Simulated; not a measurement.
**O started on a N site in β-Si3N4, 42 atoms, charge −1 (first site at 0.700, 0.670, 0.417 in fractions of the cell)**

All numbers come from an electronic-structure code (PAW, plane waves, no spin–orbit coupling) at the single k point (¼, ¼, ¼) without its symmetry partners. The atoms were relaxed with PBEsol in a fixed cell; other functionals are single points on those atoms unless said otherwise. The valence top and gap of the host come from its small cell on a dense mesh, with the band extrema sought between the mesh points, lined up by the mean potential, PBEsol gap 4.19 eV, HSE06 gap 5.76 eV. The charge correction uses an assumed dielectric constant of 8.

Cell: a = 7.625 Å, b = 7.625 Å, c = 8.731 Å, α = 90.00°, β = 90.00°, γ = 120.00°.

Nearest atoms after relaxation, from the placed atom (for vacancies from the middle of the vacant sites): Si at 1.62 Å, Si at 1.65 Å, N at 2.32 Å, N at 2.43 Å, N at 2.49 Å, Si at 2.52 Å, N at 2.61 Å, Si at 2.61 Å.

Chemical potentials μ are those of reference phases of the elements at zero temperature by the same functional (the usual solids, diamond for C, grey Sn, and the molecules H2, N2, O2, F2, Cl2, Br2 and S8).

| functional | E(defect) − E(host) − Σ nμ + q·E_VBM (eV) | monopole (eV) | alignment (eV) | formation energy at E_F = VBM (eV) | moment (μB) | wall time, shared host |
| --- | --- | --- | --- | --- | --- | --- |
| PBEsol | 3.34 | 0.33 | -0.12 | 3.55 | 0 (no spin) | 38 s on 8 threads of Neoverse-V2 (relaxation) |
| HSE06 | 4.46 | 0.33 | -0.12 | 4.67 | 0 (no spin) | 42 s on 8 threads of Neoverse-V2 |

HSE06 one-electron levels near the gap (the ten most localised at most), from the host's valence top, not corrected for the charge's images:

| level (eV) | spin | filling | atoms sharing it | element of the atom with most weight |
| --- | --- | --- | --- | --- |
| 1.40 | both | 2.00 | 6.2 | Si |
| 5.69 | both | 0.00 | 13.2 | spread |

All elements are taken at their own reference at once; growth conditions shift these energies, within the limits that competing phases set.

One k point and a cell of this size can leave errors of several tenths of an eV in such numbers.
